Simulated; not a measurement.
**Where the states of BeBr2 lie**

Space group Fm-3m (No. 225). a = 6.484 Å, b = 6.484 Å, c = 6.484 Å, α = 90.00°, β = 90.00°, γ = 90.00°
```json
{"atom": "Be", "site": "4a", "symmetry": "m-3m", "x": "0.0000", "y": "0.0000", "z": "0.0000"}
{"atom": "Br", "site": "8c", "symmetry": "-43m", "x": "0.2500", "y": "0.7500", "z": "0.7500"}
```

The runs use the primitive cell with vectors (0.000, 3.242, 3.242), (3.242, 0.000, 3.242), (3.242, 3.242, 0.000) Å, to which the k mesh refers.

Symmetry: Fm-3m, No. 225, cubic system. The conventional cell has a = 6.484 Å, b = 6.484 Å, c = 6.484 Å, α = 90.00°, β = 90.00°, γ = 90.00°. Around Be (site symmetry m-3m) lie 8 Br at 2.81 Å. Br (site symmetry -43m) has 4 Be at 2.81 Å as nearest neighbours.

The structure comes from a relaxation in the same program, started in the fluorite type, and has space group Fm-3m. Whether it is a known phase or the ground state wasn't checked.

These are results of DFT, PBE, all-electron LAPW, scalar-relativistic, not measurements.

The runs use a Γ-centred 12×12×12 k mesh, Fermi–Dirac smearing of 0.03 eV, basis error target 0.5 meV/atom, no spin polarisation.

States per eV and cell, averaged over 0.6 eV, from -6.4 to 6.0 eV, with energies (bin centres) from the valence-band top; empty bins are left out. The partial columns, the largest 3 alone, are projections on Löwdin-orthogonalised atomic shells (those that the program's projection atoms carry: the occupied ones and, for some elements, an empty d or f shell; other empty shells have no column), summed over atoms of an element. Weights on diffuse s and p shells depend on that basis and aren't pure angular character.

```
E (eV)  total  Br 4p  Be 2s  Br 4s
  -6.2   0.14   0.11   0.04   0.00
  -5.6   1.23   0.90   0.31   0.02
  -5.0   1.76   1.48   0.22   0.03
  -4.4   2.77   2.51   0.14   0.04
  -3.8   2.64   2.46   0.06   0.04
  -3.2   1.91   1.76   0.05   0.03
  -2.6   1.96   1.81   0.05   0.03
  -2.0   1.92   1.81   0.03   0.02
  -1.4   2.31   2.20   0.02   0.01
  -0.8   2.43   2.38   0.00   0.00
  -0.2   0.92   0.92   0.00   0.00
   0.4   0.01   0.00   0.01   0.00
   1.0   0.22   0.05   0.13   0.01
   1.6   1.16   0.31   0.68   0.03
   2.2   1.71   0.52   1.02   0.02
   2.8   0.66   0.10   0.15   0.00
   3.4   1.05   0.05   0.03   0.00
   4.0   1.72   0.09   0.03   0.00
   4.6   3.74   0.17   0.03   0.00
   5.2   2.91   0.12   0.01   0.00
   5.8   0.16   0.01   0.00   0.00
```

Problem. Which of the resolved shells contributes most in the top eV of the valence band?

Solution. Br 4p, with 99 % of all states there; Br 4s follows with 0 %.

Run time: the run behind this (3 atoms in its input) took 21 s (wall time) on one thread (processor not recorded). The program was a development build.
